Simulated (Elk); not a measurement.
# Ru: how far the settings move the result

How much does the result for Ru hang on the settings? Changed: xctype 5, rgkmax 9. The runs shown use Elk.

Computed with Elk 11.2.3 with local patches (DFT, at the levels named in each step, unless a step's input says otherwise).

## Step 1: Starting point

It takes space group P6_3/mmc (No. 194, hexagonal). The conventional cell has a = 2.697 Å, b = 2.697 Å, c = 4.370 Å, α = 90.00°, β = 90.00°, γ = 120.00°. Ru (site symmetry -6m2) is surrounded by 12 Ru at 2.68 to 2.70 Å.

As a file:

```
Ru
1.0
     2.69744    0.00000    0.00000
    -1.34872    2.33605    0.00000
     0.00000    0.00000    4.36985
Ru
2
Direct
  0.33333 0.66667 0.25000
  0.66667 0.33333 0.75000
```

Elk's input and logs are in atomic units (hartree, bohr).

Atoms are numbered in the order of the input: Ru1, Ru2.

## Step 2: The reference run

Contents of elk.in:

```
tasks
  0

xctype
  3

rgkmax
  7.0

gmaxvr
  12.0

lmaxapw
  8

lmaxo
  6

lmaxi
  3

nrmtscf
  1.5

nempty
  5

epspot
  1e-06

epsengy
  1e-05

maxscl
  120

lradstp
  4

swidth
  0.003

sppath
  './'

avec
  5.09742215999 0.00000000000 0.00000000000
  -2.54871108000 4.41449708436 0.00000000000
  0.00000000000 0.00000000000 8.25782389917

atoms
  1
  'Ru.in'
  2
  0.333333333000 0.666666667000 0.250000000000   0.000 0.000 0.000
  0.666666667000 0.333333333000 0.750000000000   0.000 0.000 0.000

ngridk
  11 11 6
```

Elk's species files are used as shipped, but for the radius rmt:

```
Ru.in: 0.301511E-06    2.4000    45.0592    600    : rminsp, rmt, rmaxsp, nrmt
```

The run is started by

```
$ OMP_NUM_THREADS=1 elk
```

## Step 3: With xctype 5, rgkmax 9

Edit elk.in of step 2 so:

```diff
@@ -4,6 +4,6 @@
 xctype
-  3
+  5
 
 rgkmax
-  7.0
+  9
```

Species files: radii unchanged.

(Steps that only read results are left out.)

What does the calculation give? Wanted: functional; largest change of a sphere charge; gap.

The runs gave:

| quantity | value |
| --- | --- |
| functional | LDA → LDA (von Barth-Hedin) |
| largest change of a sphere charge | 0.020 e |
| gap | none → none |

With another functional the totals aren't on one scale. Sphere charges move by at most 0.020 e. More than one setting changed, so the shift can have more than one cause.

Of two timed runs behind this (inputs of 2 atoms), the shorter took 6.9 s of wall time and the longer 10 s, on one thread of Intel Xeon 6975P-C (Granite Rapids). The hosts were shared with other jobs, which can slow a run.
